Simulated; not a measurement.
## B5P (P4mm) at 3 levels of theory

One geometry, relaxed with PBE; plane waves with PAW potentials, scalar-relativistic. No spin polarisation. Gaps are the least over mesh and band path; pressure is positive in compression, and isn't given for hybrids.

```yaml
crystal:
  lattice:
    - [4.27935, 0.00000, 0.00000]
    - [0.00000, 4.27935, 0.00000]
    - [0.00000, 0.00000, 4.41582]
  atoms:
    - { symbol: B, position: [0.50000, 0.50000, 0.20927] }
    - { symbol: B, position: [0.50000, 0.19456, 0.45500] }
    - { symbol: B, position: [0.19456, 0.50000, 0.45500] }
    - { symbol: B, position: [0.50000, 0.80544, 0.45500] }
    - { symbol: B, position: [0.80544, 0.50000, 0.45500] }
    - { symbol: P, position: [0.50000, 0.50000, 0.78073] }
```

```json
{"level": "PBE", "cutoff (eV)": "420", "k mesh": "6×6×6", "gap (eV)": "0.88", "pressure (GPa)": "0.0"}
{"level": "r2SCAN", "cutoff (eV)": "500", "k mesh": "6×6×6", "gap (eV)": "0.93", "pressure (GPa)": "-1.5"}
{"level": "HSE06", "cutoff (eV)": "420", "k mesh": "6×6×6", "gap (eV)": "1.50", "pressure (GPa)": "-"}
```

The cell was found from a proposed guess, not taken from experiment.

Wall time of the runs with 6 atoms in the input, where recorded: PBE cell relaxation (2 runs), 29 to 38 s each; PBE single point, 3.6 min; r2SCAN single point, 4.9 min; HSE06 single point, 39 min. They ran on one thread of Intel Xeon at 2.5 GHz (Skylake/Cascade Lake). This isn't a like-for-like benchmark. The hosts were shared with other jobs. The program was a development build.
